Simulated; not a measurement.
## Polymorphs and borrowed structures of NaI

NaI was placed in 6 structures, borrowed from other compounds or built from prototypes, and relaxed with PBEsol and then r2SCAN+rVV10, symmetry kept. Energies are static, from a final single point; gaps are the least over its mesh and special points. All cells are spin-unpolarised, without nuclear motion, and some may be hypothetical.

```
              start  ends in  volume (Å³/atom)  energy, r2SCAN+rVV10 (meV/atom)  gap, r2SCAN+rVV10 (eV)        shaken (PBEsol)
 HgF type (No. 139)   I4/mmm             38.81                               94                    4.06  distorts, same energy
           rocksalt    Fm-3m             32.76                                0                    4.46      returns (8 atoms)
FeSi type (No. 198)    Fm-3m             32.78                                0                    4.46      returns (8 atoms)
          CsCl type    Pm-3m             32.04                              172                    3.04          falls 139 meV
         zincblende    F-43m             43.30                              116                    4.35      returns (8 atoms)
  BN type (No. 160)    F-43m             43.31                              116                    4.35      returns (8 atoms)
```
Energies count from the lowest cell; the last column tells what a randomly displaced small cell does when relaxed without symmetry, which tests only the distortions that fit it.

Of the symmetric cells the lowest is the one started from rocksalt, which ends in Fm-3m (No. 225), 94 meV an atom below the next (HgF type (No. 139)). With PBEsol some shaken cells land within 15 meV an atom of the lowest symmetric one. Other structures, not tried here, could lie lower.

The start from FeSi type (No. 198) relaxes into the same structure as rocksalt. The start from BN type (No. 160) relaxes into the same structure as zincblende. The falls are PBEsol's, in meV an atom on the shaken cell's own mesh; a cell that falls isn't a minimum, and its place in the table may change once it distorts.

The cells in order of energy (the first three):
- rocksalt: Fm-3m, 32.76 Å³ an atom. Around Na lie 6 I at 3.20 Å; around I lie 6 Na at 3.20 Å.
- HgF type (No. 139): I4/mmm, 38.81 Å³ an atom. Na has 5 I at 3.15–3.16 Å; I has 5 Na at 3.15–3.16 Å.
- zincblende: F-43m, 43.30 Å³ an atom. Around Na lie 4 I at 3.04 Å; around I lie 4 Na at 3.04 Å.

The lowest symmetric cell:
```
Na I
1.0
     0.00000    3.19964    3.19964
     3.19964    0.00000    3.19964
     3.19964    3.19964    0.00000
Na I
1 1
Direct
  0.00000 0.00000 0.00000
  0.50000 0.50000 0.50000
```

No spin-orbit coupling is included; it can move band edges with weight on the heavy atoms by tenths of an eV.

Wall times with 2 to 8 atoms in the input: r2SCAN+rVV10 single point (6 runs), 2.2 to 30 s each; PBEsol relaxation (12 runs), 1.3 s to 16 min each; r2SCAN+rVV10 relaxation (6 runs), 6.2 s to 3 min each. They ran on 2 to 4 threads of various AMD EPYC, Arm Neoverse and Intel Xeon processors. Launch command of the longest: `dft run input.yaml --threads 2 --pin off --max-ram 2211MiB --backend cpu --events-out ev --progress --plain --runs-dir out`. Each time covers all that its run computed. The hosts were shared, and the program was a development build.
